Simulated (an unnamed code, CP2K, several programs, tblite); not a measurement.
Energy against volume for LiTaO3, LiNbO3 type, at fixed shape and fractional coordinates, computed by several methods (PBE and r2SCAN, where shown, with plane waves in the unnamed code); the cell shown is that of r2SCAN. With free coordinates or axes held, a curve is too stiff, and on another method's shape its minimum isn't the method's own volume. The symmetry is R3c (No. 161, trigonal); a = 5.136 Å, c = 13.802 Å in the conventional setting, 10.51 Å³ an atom. Li has 6 O at 2.04–2.28 Å; Ta has 6 O at 1.91–2.07 Å; O has 2 Ta at 1.91–2.07 Å and 2 Li at 2.04–2.28 Å. Simulation only: spin-unpolarised, and no claim that this is the phase found in nature. Energies count from each curve's lowest point; fits are third-order Birch-Murnaghan.

```cif
data_structure
_symmetry_space_group_name_H-M 'R3c:H'
_symmetry_Int_Tables_number 161
_cell_length_a 5.1360
_cell_length_b 5.1360
_cell_length_c 13.8017
_cell_angle_alpha 90.000
_cell_angle_beta 90.000
_cell_angle_gamma 120.000
_cell_volume 315.29
loop_
_atom_site_label
_atom_site_type_symbol
_atom_site_symmetry_multiplicity
_atom_site_Wyckoff_symbol
_atom_site_fract_x
_atom_site_fract_y
_atom_site_fract_z
_atom_site_occupancy
Li1 Li 6 a 0.00000 0.00000 0.22057 1
Ta1 Ta 6 a 0.33333 0.66667 0.17016 1
O1 O 18 b 0.03676 0.71371 0.10131 1
```

PBE, on the shape of its own relaxed cell:
```csv
V (Å³/atom),E (meV/atom)
10.183,29.44
10.508,6.93
10.833,0.00
11.158,6.29
11.483,23.89
```
V₀ = 10.83 Å³ an atom and B₀ = 217 GPa.

PBE/DZVP (CP2K), on the shape of the cell shown:
```tsv
V (Å³/atom)	E (meV/atom)
9.248	144.84
9.879	35.67
10.510	0.00
11.140	18.40
11.771	76.50
```
V₀ = 10.58 Å³ an atom and B₀ = 221 GPa.

light PBE (260 eV, its own mesh), on the shape of the cell shown:
```tsv
V (Å³/atom)	E (meV/atom)
9.669	120.82
10.089	19.02
10.510	10.48
10.930	0.00
11.350	27.48
11.771	96.73
```
The points scatter about a smooth fit, as a low cutoff and a light mesh can make them, so no fit is quoted.

r2SCAN, on the shape of its own relaxed cell:
```csv
V (Å³/atom),E (meV/atom)
9.879,31.61
10.194,7.51
10.510,0.00
10.825,6.65
11.140,25.40
```
V₀ = 10.51 Å³ an atom and B₀ = 239 GPa.

GFN1-xTB (tblite), on the shape of the cell shown, as a cluster of 120 atoms at the zone centre:
```csv
V (Å³/atom),E (meV/atom)
9.248,0.00
9.879,445.72
10.510,786.65
11.140,1035.18
11.771,1220.66
```
This method gives a far smaller gap than DFT, or none.
The lowest point is an end point, so the minimum isn't bracketed.

No spin-orbit coupling is included; it can move band edges with weight on the heavy atoms by tenths of an eV.

Wall times, where recorded: PBE single point in the unnamed code (11 runs, 10 atoms), 0.56 to 6.4 s each on 2 threads; r2SCAN single point in the unnamed code (5 runs, 10 atoms), 13 to 14 s each on 2 threads. They ran on Arm Neoverse V1. Each time covers all that its run computed. The hosts were shared, so the times are rough. The unnamed code was a development build.
